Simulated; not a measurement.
**Electric field gradients in Sc₂Cu₂Ge₄O₁₃**

The cell is a computed structure from the Materials Project (it need not be an observed phase), ions relaxed with PBE at fixed cell.

```
Sc Cu Ge O
1.0
     4.98142    0.00000    0.00000
     0.00000    8.87220    0.00000
    -1.31404    0.00000   12.36997
Sc Cu Ge O
4 4 8 26
Direct
  0.95403 0.06212 0.62691
  0.04597 0.56212 0.37309
  0.04597 0.93788 0.37309
  0.95403 0.43788 0.62691
  0.95291 0.99785 0.87687
  0.04709 0.49785 0.12313
  0.04709 0.00215 0.12313
  0.95291 0.50215 0.87687
  0.60214 0.75000 0.51503
  0.39786 0.25000 0.48497
  0.38881 0.75000 0.99295
  0.61119 0.25000 0.00705
  0.32293 0.75000 0.75112
  0.67707 0.25000 0.24888
  0.49017 0.75000 0.23338
  0.50983 0.25000 0.76662
  0.80422 0.41708 0.00431
  0.19578 0.91708 0.99569
  0.19578 0.58292 0.99569
  0.80422 0.08292 0.00431
  0.28962 0.75000 0.43294
  0.71038 0.25000 0.56706
  0.87720 0.41569 0.25275
  0.12280 0.91569 0.74725
  0.12280 0.58431 0.74725
  0.87720 0.08431 0.25275
  0.20652 0.41717 0.49454
  0.79348 0.91717 0.50546
  0.79348 0.58283 0.50546
  0.20652 0.08283 0.49454
  0.55173 0.75000 0.87271
  0.44827 0.25000 0.12729
  0.21125 0.25000 0.67604
  0.78875 0.75000 0.32396
  0.45223 0.25000 0.34664
  0.54777 0.75000 0.65336
  0.36623 0.25000 0.89320
  0.63377 0.75000 0.10680
  0.71479 0.08723 0.75805
  0.28521 0.58723 0.24195
  0.28521 0.91277 0.24195
  0.71479 0.41277 0.75805
```

Atoms are numbered from 1 in the order listed; like atoms form one site, named after its first atom.

The numbers come from a DFT calculation (PBE, plane waves and PAW, scalar-relativistic, collinear spin, 420 eV cutoff, Γ-centred 5×3×2 k-points, Fermi–Dirac smearing 0.02 eV). Start moments as typed (μB): 0 0 0 0 -1 1 1 -1 0 0 0 0 0 0 0 0 0 0 0 0 0 0 0 0 0 0 0 0 0 0 0 0 0 0 0 0 0 0 0 0 0 0 by atom.

V_zz is the principal component of the electric field gradient with the largest magnitude, η = (V_xx − V_yy)/V_zz and C_Q = eQV_zz/h. Directions are in the Cartesian axes of the cell vectors above, for the atom listed; none is given where the gradient is under 0.02 or η is above 0.95.

(1) What field gradients does the calculation give at each kind of site?

Answers

(1) 

```
site  first atom                                           first shell  V_zz (10²¹ V/m²)     η  direction of V_zz (x, y, z)
  Sc           1                                    6 O at 2.08–2.18 Å             -2.80  0.96                            –
  Cu           5           4 O at 1.95–2.03 Å; also 2 O at 2.97–3.03 Å            -11.02  0.18               0.66 0.75 0.00
 Ge9           9                     4 O at 1.77 Å; also 1 O at 2.64 Å              5.43  0.01              -0.36 0.00 0.93
Ge11          11                                    4 O at 1.77–1.78 Å              2.72  0.95              0.98 0.00 -0.18
Ge13          13                                    4 O at 1.74–1.80 Å              2.52  0.78               0.43 0.00 0.90
Ge15          15                4 O at 1.77–1.80 Å; also 1 O at 2.77 Å              4.44  0.54              -0.18 0.00 0.98
 O17          17                   1 Ge at 1.77 Å, 2 Cu at 1.95–1.97 Å            -11.12  0.35             0.81 -0.58 -0.06
 O21          21   1 Ge at 1.77 Å, 2 Sc at 2.15 Å; also 1 Ge at 2.77 Å              9.62  0.32               0.82 0.00 0.57
 O23          23        1 Ge at 1.77 Å, 1 Cu at 2.03 Å, 1 Sc at 2.09 Å              9.49  0.88              0.56 0.81 -0.18
 O27          27                   1 Ge at 1.77 Å, 2 Sc at 2.08–2.18 Å              8.97  0.09              -0.56 0.83 0.05
 O31          31  2 Ge at 1.78–1.80 Å, angle 114°; also 2 Cu at 2.97 Å            -10.90  0.75               0.00 1.00 0.00
 O33          33   1 Ge at 1.77 Å, 2 Sc at 2.15 Å; also 1 Ge at 2.64 Å              9.57  0.37               0.81 0.00 0.58
 O35          35                       2 Ge at 1.74–1.77 Å, angle 149°             13.56  0.30              -0.54 0.00 0.84
 O37          37  2 Ge at 1.77–1.80 Å, angle 113°; also 2 Cu at 3.03 Å            -10.59  0.77               0.00 1.00 0.00
 O39          39        1 Ge at 1.78 Å, 1 Cu at 1.96 Å, 1 Sc at 2.13 Å              9.22  0.77             -0.66 0.73 -0.17
```

At O21, O27 and O33 V_zz points along its shortest bond, to Ge (within 4°) in each case. At O17 V_zz stands upright on the plane through its three neighbours (within 6°). At O31 V_zz stands upright on the plane of its two bonds (within 1°).

The largest force is 0.3 eV/Å, so the atoms aren't at the calculated equilibrium and relaxing them would move these values. The magnetic order is the one that the run reached from its start moments, not necessarily the measured one. Where η is near 1 the sign of V_zz means little.

A run of the calculation behind this (42 atoms in its input) took 3.1 min of wall time on 4 threads of Intel Xeon Platinum 8488C (Sapphire Rapids), with a peak memory of 4.1 GiB. The command was `dft run input.yaml --threads 4 --pin off --max-ram 10240MiB --backend cpu --events-out ev --progress --plain --runs-dir out`. The host was shared with other jobs. The program was a development build.
